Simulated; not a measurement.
B4Sb3N (ordering on zincblende): the band gap by level of theory

All numbers come from a plane-wave code. (Calculated; non-magnetic; the phase may be known or hypothetical.)

An ordered 8-atom cell of B4Sb3N on the zincblende lattice (P-43m), relaxed with r2SCAN. The symmetry is P-43m (No. 215, cubic); conventional cell a = 4.880 Å, 14.53 Å³ an atom. Around N lie 4 B at 1.74 Å; around B lie 1 N at 1.74 Å and 3 Sb at 2.26 Å; around Sb lie 4 B at 2.26 Å.

```xyz
8
Lattice="4.8802 0.0000 0.0000 0.0000 4.8802 0.0000 0.0000 0.0000 4.8802" Properties=species:S:1:pos:R:3 pbc="T T T"
N     0.0000    0.0000    0.0000
B     3.8730    3.8730    3.8730
Sb    2.4401    2.4401    0.0000
B     1.0071    1.0071    3.8730
Sb    2.4401    0.0000    2.4401
B     1.0071    3.8730    1.0071
Sb    0.0000    2.4401    2.4401
B     3.8730    1.0071    1.0071
```

Band edges at fixed r2SCAN geometry:
```json
{"level": "PBE", "k mesh": "6×6×6", "gap (eV)": "none (overlap 0.76)", "kind": "–", "edges": "–", "least direct gap (eV)": "–"}
{"level": "PBE+SOC", "k mesh": "6×6×6", "gap (eV)": "none (overlap 0.82)", "kind": "–", "edges": "–", "least direct gap (eV)": "–"}
{"level": "r2SCAN", "k mesh": "6×6×6", "gap (eV)": "none (overlap 0.83)", "kind": "–", "edges": "–", "least direct gap (eV)": "–"}
```
All runs use a smearing of 0.02 eV.
Wave cutoffs: 420 eV, 500 eV (r2SCAN).
Points off the special ones are mesh points or PBE's searched band edges, reused at the other levels.

r2SCAN gives no gap: the lowest nominally empty band dips 0.83 eV below the top of the last filled one (its bottom at Γ–R (0.80 of the way from Γ), the top at Γ), so the cell is a metal or semimetal at this level. With PBE+SOC the bands overlap by 0.82 eV (counted from 1, band 62 peaks at Γ and band 63 bottoms out at Γ–R (0.80 of the way from Γ)): no gap.

No level opens a gap, but no hybrid is among them, and semilocal functionals can close a real gap.

Only the levels marked +SOC include spin-orbit coupling.

Timing: 5 timed runs behind this (inputs of 8 atoms) took 5.8 to 20 s of wall time each (median 15 s), on 4 threads of Arm Neoverse V2. Among them: PBE band structure, 5.8 s; r2SCAN single point, 6 s; PBE relaxation, 15 s; r2SCAN relaxation, 20 s. Launch command: `dft run input.yaml --threads 4 --pin off --max-ram 6451MiB --backend cpu --events-out ev --progress --plain --runs-dir out`. Each time covers all that its run computed. The hosts were shared, so the times are rough. The program was a development build.
